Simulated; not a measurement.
These are results of DFT PBE, scalar-relativistic, plane waves, PAW, and for the lanthanide a 4f-in-core norm-conserving potential, in the program, not measurements. The screen uses 770 eV, coarse Γ-centred meshes (up to 0.6 Å⁻¹ on the start cell), Gaussian smearing of 0.2 eV, tolerances of 0.08 eV/Å and 0.8 GPa and 16 steps at most, with the symmetry of each start kept. No spin polarisation. Energies are free energies per atom, good to about 0.1 eV/atom between metallic cells, end volumes are rough, and groups of ends are read at 0.1 Å.

Two unrelaxed guesses for ErSi:

A.

```yaml
crystal:
  lattice:
    - [4.35161, 0.00000, 0.00000]
    - [0.00000, 1.80675, 2.70360]
    - [0.00000, -1.80675, 2.70360]
  atoms:
    - { symbol: Er, position: [0.50000, 0.18028, 0.18028] }
    - { symbol: Si, position: [0.00000, 0.05931, 0.05931] }
```

B.

```yaml
crystal:
  lattice:
    - [3.56945, 0.00000, 0.00000]
    - [-1.78473, 3.09124, 0.00000]
    - [0.00000, 0.00000, 7.26662]
  atoms:
    - { symbol: Er, position: [0.33333, 0.66667, 0.32070] }
    - { symbol: Er, position: [0.66667, 0.33333, 0.82070] }
    - { symbol: Si, position: [0.00000, 0.00000, 0.43697] }
    - { symbol: Si, position: [0.00000, 0.00000, 0.93697] }
```

Question: Which is lower as given, and which after relaxing?

Answer: As given, A is lower by 0.54 eV/atom. Relaxed, B is lower by 0.20 eV/atom, so the order turns round. A goes from Amm2 at 21.3 Å³/atom to Cmmm at 20.7 Å³/atom and gains 2.04 eV/atom. B goes from P6_3mc at 20.0 Å³/atom to P6_3/mmc at 23.4 Å³/atom and gains 2.78 eV/atom. The closest pair in A goes from Er–Si at 2.27 Å to Er–Si at 3.01 Å. The closest pair in B goes from Er–Si at 2.23 Å to Si–Si at 2.79 Å. At the end: counting Si atoms around Er (those within 1.25 times the shortest such distance or 1.15 times the sum of covalent radii), A has Er 8 and B has Er 6.

The lanthanide is trivalent by construction, without f bands, f moments or other valences.

Time and hardware: of two of the runs behind this (PBE cell relaxation; inputs of 2 to 4 atoms), the shorter took 79 s of wall time and the longer 1.8 min, on one thread of Arm Neoverse V2. Launch command: `dft run input.yaml --threads 1 --pin off --max-ram 2816MiB --backend cpu --events-out ev --progress --plain --runs-dir out`. The hosts were shared, and the program was a development build.
